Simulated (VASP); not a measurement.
Here is a VASP 6.6.1 calculation.

The input INCAR:

```
PREC = Accurate ; ENCUT = 600
EDIFF = 1E-6 ; ISMEAR = 0
SIGMA = 0.01 ; LREAL = F
LASPH = T ; NELM = 60
ALGO = Normal ; ISIF = 3
LWAVE = F ; LCHARG = F
GGA = PS ; IBRION = 2
NSW = 100 ; EDIFFG = -0.005
```

Contents of KPOINTS:

```
regular mesh
0
Gamma
  12 12 12
```

The input POSCAR:

```
GeSe
1.0
    0.0000000000      2.8084536600      2.8084536600
    2.8084536600      0.0000000000      2.8084536600
    2.8084536600      2.8084536600      0.0000000000
Ge Se
1 1
Direct
    0.0000000000      0.0000000000      0.0000000000
    0.5000000000      0.5000000000      0.5000000000
```

Potentials or basis: VASP PAW PBE potentials, release 64 (Ge_d, Se).

Run with:

```bash
$ cat potpaw_PBE.64/Ge_d/POTCAR potpaw_PBE.64/Se/POTCAR > POTCAR
$ mpirun -np 1 vasp_std > vasp.out
```

(1) What does it give for the space group after relaxing (to 0.05 Å)?

(2) What does it give for the relaxed cell?

Results:

(1) Fm-3m (No. 225).

(2) a = 3.934 Å, b = 3.934 Å, c = 3.934 Å, α = 60.00°, β = 60.00°, γ = 60.00°.

Timing: the PBEsol cell relaxation behind this (2 atoms in its input) took 44 s of wall time on one MPI rank of Intel Xeon 6975P-C (Granite Rapids). The host was shared, so the time is rough.
